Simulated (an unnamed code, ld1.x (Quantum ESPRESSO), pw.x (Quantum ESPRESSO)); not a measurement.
**Be: does the TM potential hold in the solid?**

* Element: beryllium (Be)
* Generator: ld1.x (Quantum ESPRESSO) 7.5
* Type: norm-conserving Troullier–Martins (Kleinman–Bylander form)
* Functional: LDA (PW92)
* Relativity: scalar-relativistic
* Frozen core: [He]
* Valence charge: 2
* Reference configuration: 2s2 2p0
* Partial waves: 2p (bound, empty): rc 4.20 bohr; 3d channel at -0.1 Ry: rc 4.40 bohr; 2s (bound): rc 1.95 bohr
* Local potential: the s channel
* Core correction: a·sin(br)/r model core inside 1.40 bohr

Crystal test: bcc Be in pw.x 7.5, no spin, 18³ k-points, Fermi–Dirac smearing 0.01 Ry, cutoffs 50/200 Ry. The reference is all-electron LAPW (unnamed code) with the same functional, mesh and smearing; V0 and B0 come from Birch–Murnaghan fits to the pressures at five volumes. Errors are pseudo minus all-electron; Δ is the rms difference of the E(V) curves that follow from these fits, minima aligned, over ±6 % about the mean V0. Mesh and smearing are coarse, so the numbers serve the comparison and aren't converged zero-temperature values; the lattice is a test structure that the element need not adopt.

```tsv
V (Å³/atom)	P all-electron (GPa)	P pseudo (GPa)
7.090	7.22	-76.47
7.276	3.34	-74.34
7.463	-0.13	-72.24
7.650	-3.25	-70.19
7.836	-6.04	-68.20
```

All-electron: a0 = 2.461 Å (V0 = 7.46 Å³/atom), B0 = 132.0 GPa.

Pseudopotential: mean pressure error (GPa): -72.51. The pressure does not cross zero within the volumes sampled, so no fit is given. The largest radius (4.40 bohr) exceeds half the bond length (2.01 bohr), so the spheres overlap, which is one possible source of error among others. This is a poor potential for the solid. The pseudo pressure rises with volume over the whole range, a mechanical instability.

At the middle volume, how do free energy and pressure move when the wave cutoff is lowered (ecutrho kept at four times it)?

| cutoff (Ry) | shift of F (meV/atom) | shift of P (GPa) |
| --- | --- | --- |
| 22 | +7.8 | -0.09 |
| 30 | +1.9 | -0.17 |
| 40 | +0.1 | +0.01 |

The run at the middle volume (195 k-points, 5 iterations) took about 2.7 s on one core of a shared host (Intel(R) Xeon(R) 6975P-C, 192 threads, 378 GiB, load 98).
